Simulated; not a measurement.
All numbers below come from DFT PBE, scalar-relativistic, plane waves, PAW. All cells share a 420 eV cutoff and Γ-centred k meshes spaced at most about 0.3 Å⁻¹ (about 0.25 or finer for metals, 2π included). No spin polarisation.

Temperature and zero-point effects are left out.

Compare these two cells of Ir₂Se₂S, each relaxed at this level.

A. Space group R-3m (No. 166), trigonal, a = 4.132 Å, c = 22.277 Å. Around Ir lie 1 Se at 2.31 Å, 3 S at 2.46 Å and 3 Ir at 2.69 Å; Se has 1 Ir at 2.31 Å and 3 Se at 2.85 Å; around S lie 6 Ir at 2.46 Å.

B. Space group P-3m1 (No. 164), trigonal, a = 3.781 Å, c = 8.469 Å. Around Ir lie 3 Se at 2.39 Å and 3 Ir at 2.82 Å; Se is surrounded by 1 S at 2.37 Å and 3 Ir at 2.39 Å; S has 2 Se at 2.37 Å.

Question: Which form is favoured at zero pressure, and by what margin per atom?

Answer: B is lower, by 8 meV/atom. A has space group R-3m (No. 166), 22.0 Å³/atom and no gap on its mesh; B has space group P-3m1 (No. 164), 21.0 Å³/atom and no gap. Counting S or Se atoms around Ir (for each partner element, those within 1.25 times its shortest distance or 1.15 times the sum of covalent radii, where it is the nearest in units of that sum or under 1.3), A has Ir 4 and B has Ir 3. The denser one is the lower, and pressure would at first widen the difference. Even the lower one lies +0.28 eV/atom against the reference forms of the elements (uncorrected), so neither is stable at this level. Both come from invented guesses. The lowest form computed isn't among them: it has space group Cc (No. 9), 20.9 Å³/atom and lies 0.38 eV/atom below the best shown.

For metals, differences of a few meV/atom aren't resolved. These runs have no spin–orbit coupling, which can matter for Ir. Cells relaxed within their symmetry can be saddle points. Some structure types and database cells were kept out of the candidates from the start, so a known form may be missing.
